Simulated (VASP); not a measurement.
# ZnCu₂SnSe₄, relaxation of the atoms: which settings are enough?

ZnCu₂SnSe₄, P1 (no. 1), 8 atoms in the cell. PBE, relaxation of the atoms; PAW potentials Sn_d, Se, Zn, Cu (PBE set). VASP 6.6.1.

Wanted: energy within 1 meV/atom; two shortest distances of each atom within 0.01 Å.

POSCAR:
```
ZnCu2SnSe4
1.0
   -2.8856370000      2.8856370000      5.7398310000
    2.8856370000     -2.8856370000      5.7398310000
    2.8856370000      2.8856370000     -5.7398310000
Sn Se Zn Cu
1 4 1 2
Direct
    0.5055260000      0.5082830000      0.0127290000
    0.3706960000      0.8789030000      0.9871620000
    0.8993370000      0.3681400000      0.0060280000
    0.1075960000      0.1124770000      0.4763430000
    0.6185570000      0.6269230000      0.5141680000
    0.7423800000      0.2575640000      0.5063830000
   -0.0093700000     -0.0071980000     -0.0137570000
    0.2652790000      0.7549070000      0.5109440000
```

The series start from Force threshold EDIFFG (eV/Å): -0.02; Electronic threshold EDIFF (eV): 1e-6; Relaxation method: conjugate gradient, POTIM 0.5; Mixing and least electronic steps: default. Each series keeps the choices made before it, and each single choice may use up half of a tolerance.

## Force threshold EDIFFG (eV/Å)

| Force threshold EDIFFG (eV/Å) | Energy less reference (meV/atom) | Two shortest distances of each atom, largest deviation (Å) |
|---|---|---|
| -0.1 | 0.5 | 0.019 |
| -0.05 | 0.2 | 0.013 |
| -0.03 | 0.0 | 0.006 |
| -0.02 | 0.0 | 0.003 |
| -0.01 | 0.0 | 0.003 |
| -0.005 | 0.0 | 0.000 |
| -0.002 (reference) | 0.0 | 0.000 |

Chosen: -0.02, the loosest value from which every tighter one stays within half of the tolerance.

The chosen run and the next tighter one took the same steps, so the threshold itself isn't tested here.

## Electronic threshold EDIFF (eV)

| Electronic threshold EDIFF (eV) | Energy less reference (meV/atom) | Two shortest distances of each atom, largest deviation (Å) |
|---|---|---|
| 0.001 | 0.1 | 0.008 |
| 0.0001 | 0.0 | 0.004 |
| 1e-5 | 0.0 | 0.002 |
| 1e-6 | 0.0 | 0.001 |
| 1e-7 (reference) | 0.0 | 0.000 |

Chosen: 0.0001.

## Relaxation method

| Relaxation method | Energy less reference (meV/atom) | Two shortest distances of each atom, largest deviation (Å) | SCF iterations | Time (s) |
|---|---|---|---|---|
| conjugate gradient, POTIM 0.5 | 0.0 | 0.000 | 81 | 62 |
| conjugate gradient, POTIM 0.2 | 0.0 | 0.003 | 72 | 46 |
| conjugate gradient, POTIM 1.0 | 0.0 | 0.003 | 63 | 44 |
| quasi-Newton, POTIM 0.5 | 0.1 | 0.004 | 50 | 33 |
| quasi-Newton, POTIM 0.3, 10 steps kept | 0.0 | 0.004 | 63 | 45 |
| quasi-Newton, POTIM 0.5, at least 5 electronic steps | 0.0 | 0.004 | 75 | 40 |
| damped dynamics, POTIM 0.2, SMASS 0.4 | 0.0 | 0.004 | 76 | 51 |
| damped dynamics, POTIM 0.4, SMASS 0.8 | 0.0 | 0.002 | 51 | 31 |
| velocity quench, POTIM 0.1 | 0.1 | 0.004 | 51 | 36 |

Chosen: quasi-Newton, POTIM 0.5, which stays within half of the tolerance.

## Mixing and least electronic steps

| Mixing and least electronic steps | Energy less reference (meV/atom) | Two shortest distances of each atom, largest deviation (Å) | SCF iterations | Time (s) |
|---|---|---|---|---|
| default | 0.0 | 0.000 | 50 | 33 |
| MAXMIX 40 | 0.0 | 0.001 | 45 | 29 |
| NELMIN 4 | 0.0 | 0.001 | 69 | 44 |
| NELMIN 4, MAXMIX 40 | 0.0 | 0.002 | 55 | 31 |
| ALGO Fast | 0.1 | 0.007 | 42 | 22 |

Chosen: default; no other choice that stays within half of the tolerance saves 30 % of the time.

## All choices together

| Input | Energy less reference (meV/atom) | Two shortest distances of each atom, largest deviation (Å) | Time (s) |
|---|---|---|---|
| program defaults (naive) | 0.2 | 0.010 | 26 |
| chosen settings | 0.1 | 0.009 | 33 |
| reference settings throughout | 0.0 | 0.000 | 93 |

The tolerance is met.

## The input

INCAR:
```
PREC = Normal ; ENCUT = 350
EDIFF = 1E-4 ; ISMEAR = 0
SIGMA = 0.05 ; LREAL = False
LASPH = True ; NELM = 100
ALGO = Normal ; LWAVE = False
LCHARG = False ; IBRION = 1
NSW = 150 ; ISIF = 2
EDIFFG = -0.02 ; POTIM = 0.5
KPAR = 8
```

KPOINTS:
```
k-points
0
Gamma
  3 3 4
```

Commands:
```
cat potpaw_PBE.64/Sn_d/POTCAR potpaw_PBE.64/Se/POTCAR potpaw_PBE.64/Zn/POTCAR potpaw_PBE.64/Cu/POTCAR > POTCAR
mpirun -np 8 vasp_std > vasp.out
```

The naive input happens to agree within the tolerance here, in 26 s.

Limits: the start was distorted on purpose (atoms moved at random), so the space group given is the start's and not the crystal's.

The chosen input took VASP 6.6.1 33 s on 8 cores (Intel Xeon 6975P-C (Granite Rapids)), a shared host.

## An input that fails: ionic step far too long

What the run shows: internal error in: us.F  at line: 1398 internal ERROR SETYLM_AUG: -8 62 3896 56 -9 61 61 If you are not a developer, you should not encounter this problem. Please submit a bug report.

Changes against the starting input:
```
- NELM = 100
- IBRION = 2
- NSW = 150
- POTIM = 0.5
+ NELM = 60
+ IBRION = 3
+ NSW = 30
+ POTIM = 5.0
+ SMASS = 0.4
```
